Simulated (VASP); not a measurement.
## Mg₂Sn in VASP 6.6.1, single-point calculation

INCAR

```
IBRION = -1
NELM = 120
GGA = PE
LREAL = .FALSE.
PREC = Accurate
SIGMA = 0.02
NSW = 0
EDIFF = 1E-7
LCHARG = .FALSE.
ENCUT = 520
NBANDS = 16
LWAVE = .FALSE.
LASPH = .FALSE.
ISMEAR = -1
ISIF = 2
```

KPOINTS

```
KPOINTS created by Atomic Simulation Environment
0
Gamma
6 6 6
0 0 0
```

POSCAR

```
Sn Mg
 1.0000000000000000
     0.0640874817000000    3.3764240581000000    3.3764240581000000
     3.3764240581000000    0.0640874817000000    3.3764240581000000
     3.3764240581000000    3.3764240581000000    0.0640874817000000
 Sn  Mg
   1   2
Cartesian
  0.0000000000000000 -0.0000000000000000  0.0000000000000000
  1.6956956798804390  1.6956956798804390  1.6956956798804386
  5.1212399180195636  5.1212399180195636  5.1212399180195618
```

The recommended PBE PAW datasets give the neutral cell 18 valence electrons.

Command

```
mpirun -np 1 vasp_std
```

Question: How does this run end, and what does it give?

Answer: It converged. Results: gap between bands v and c on the k mesh -0.23 eV (bands overlap: a metal); least direct gap on the k mesh 1.42 eV; pressure 2.5 GPa; largest force 0.03 eV/Å. Band v is the last that the valence electrons fill when counted band by band, and c is the next.

OSZICAR

```
N       E                     dE             d eps       ncg     rms          rms(c)
DAV:   1     0.947625485258E+02    0.94763E+02   -0.82919E+03  1032   0.119E+03
DAV:   2     0.918036157100E-02   -0.94753E+02   -0.91931E+02  1080   0.301E+02
DAV:   3    -0.746730750417E+01   -0.74765E+01   -0.74548E+01  1352   0.747E+01
DAV:   4    -0.765671619881E+01   -0.18941E+00   -0.18939E+00  1192   0.128E+01
DAV:   5    -0.766491662351E+01   -0.82004E-02   -0.82004E-02  1536   0.242E+00    0.333E+00
DAV:   6    -0.742899213562E+01    0.23592E+00   -0.20277E-01  1280   0.181E+00    0.185E+00
DAV:   7    -0.736639217646E+01    0.62600E-01   -0.18331E-01  1256   0.262E+00    0.479E-01
DAV:   8    -0.736804446628E+01   -0.16523E-02   -0.15366E-02  1304   0.140E+00    0.191E-01
DAV:   9    -0.736825345779E+01   -0.20899E-03   -0.10465E-03  1280   0.402E-01    0.448E-02
DAV:  10    -0.736827390420E+01   -0.20446E-04   -0.86691E-05  1168   0.652E-02    0.131E-02
DAV:  11    -0.736828342456E+01   -0.95204E-05   -0.19101E-05  1136   0.306E-02    0.309E-03
DAV:  12    -0.736828525780E+01   -0.18332E-05   -0.28300E-06  1168   0.138E-02    0.221E-03
DAV:  13    -0.736828505387E+01    0.20393E-06   -0.43227E-07  1168   0.736E-03    0.701E-04
DAV:  14    -0.736828509304E+01   -0.39167E-07   -0.15491E-08   760   0.135E-03
   1 F= -.73682851E+01 E0= -.73680752E+01  d E =-.419809E-03
```

On sound settings PBE gives a gap of -0.23 eV on its mesh and a pressure of 2.5 GPa for the intended cell.

Timing: the VASP run behind this (3 atoms in its input) took 29 s of wall time on one MPI rank of Intel Xeon Platinum 8488C. The host was shared, so the time is rough.
